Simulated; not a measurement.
# SrSi (CrB type): zero-pressure volume and bulk modulus with PBE + D3(BJ)

The task here is to estimate one member of a computed series from the others.

Program: an electronic-structure code. Level of theory: DFT PBE + D3(BJ), scalar-relativistic, plane waves, PAW. These are calculated values, not measurements.

1 further run of the same task is left out (set aside as unsound or not needed). Runs told in other sessions of the task aren't counted.

**The starting structure**

Symmetry: Cmcm, No. 63, orthorhombic system. Conventional cell: a = 4.779 Å, b = 11.389 Å, c = 4.062 Å, α = 90.00°, β = 90.00°, γ = 90.00°. Sr (site symmetry m2m) has 7 Si at 3.25 to 3.38 Å in its first shell of neighbours. Around Si (site symmetry m2m) lie 2 Si at 2.49 Å and 7 Sr at 3.25 to 3.38 Å.

Coordinates:

```
Sr Si
1.0
     2.38953   -5.69432    0.00000
     2.38953    5.69432    0.00000
     0.00000    0.00000    4.06205
Sr Si
2 2
Direct
  0.86048 0.13952 0.25000
  0.13952 0.86048 0.75000
  0.56331 0.43669 0.25000
  0.43669 0.56331 0.75000
```

At PBE, an earlier run found 0.21 GPa for this cell of 27.636 Å³/atom (6×6×6 mesh), a metal on this mesh.

The first run:

Input file input.yaml:

```yaml
crystal:
  lattice:
    - [2.3895285486, -5.6943199009, 0.0]
    - [2.3895285486, 5.6943199009, 0.0]
    - [0.0, 0.0, 4.0620457309]
  atoms:
    - { symbol: Sr, position: [0.8604816914, 0.1395183086, 0.25] }
    - { symbol: Sr, position: [0.1395183086, 0.8604816914, 0.75] }
    - { symbol: Si, position: [0.5633110299, 0.4366889701, 0.25] }
    - { symbol: Si, position: [0.4366889701, 0.5633110299, 0.75] }
basis:
  ecutwfc: 420
  ecutrho_ratio: 4
kpoints:
  mp_grid: { grid: [6, 6, 6] }
hamiltonian:
  xc: pbe
  dispersion: d3bj
scf:
  occupations: { method: gaussian, width: 0.05 }
output:
  forces: true
  stress: true
  eigenvalues: true
relax:
  f_tol: 0.02
  max_steps: 40
  cell: { stress_tol: 0.2, fix: [volume] }
```

Launch:

```sh
dft run input.yaml --threads 4 --pin off --max-ram 8192MiB --backend cpu --events-out ev --progress --plain --runs-dir out
```

Steps of the session up to this table: At the given cell; Stepping to 27.349 Å³/atom; Stepping to 26.640 Å³/atom; Volume × 0.98 of the new zero; Volume × 1.02 of the new zero; Volume × 0.96 of the new zero; Volume × 1.04 of the new zero.

One table of the session follows, with a row left open; its other results are not shown here.

It belongs to the step «Energy and pressure against volume». 

| volume (Å³/atom) | energy (meV/atom) | pressure (GPa) |
| --- | --- | --- |
| 25.574 | 7.01 | 2.15 |
| 26.107 | ? | ? |
| 26.640 | 0.00 | 0.03 |
| 27.173 | 1.40 | -0.87 |
| 27.705 | 5.63 | -1.67 |

Q: Estimate the row for volume (Å³/atom) = 26.107 from the others.

Worked estimate for «energy (meV/atom)». A straight line through the neighbours (25.574, 7.01) and (26.640, 0.00) gives 7.01 + (0.00 − 7.01) × (26.107 − 25.574) / (26.640 − 25.574) = 3.51; a parabola fitted to 3 rows on both sides gives 1.87.

As computed: energy (meV/atom): 1.75; pressure (GPa): 1.03. In «energy (meV/atom)» the line misses by +1.76 and the parabola by +0.12.

Timing: 8 of the runs behind this (inputs of 4 atoms) needed 3.4 to 8.1 s of wall time each (median 6.1 s), on 4 threads of Arm Neoverse V2. Of these: PBE fixed-volume relaxation, 8.1 s. The hosts were shared, so the times are rough. The program was a development build.
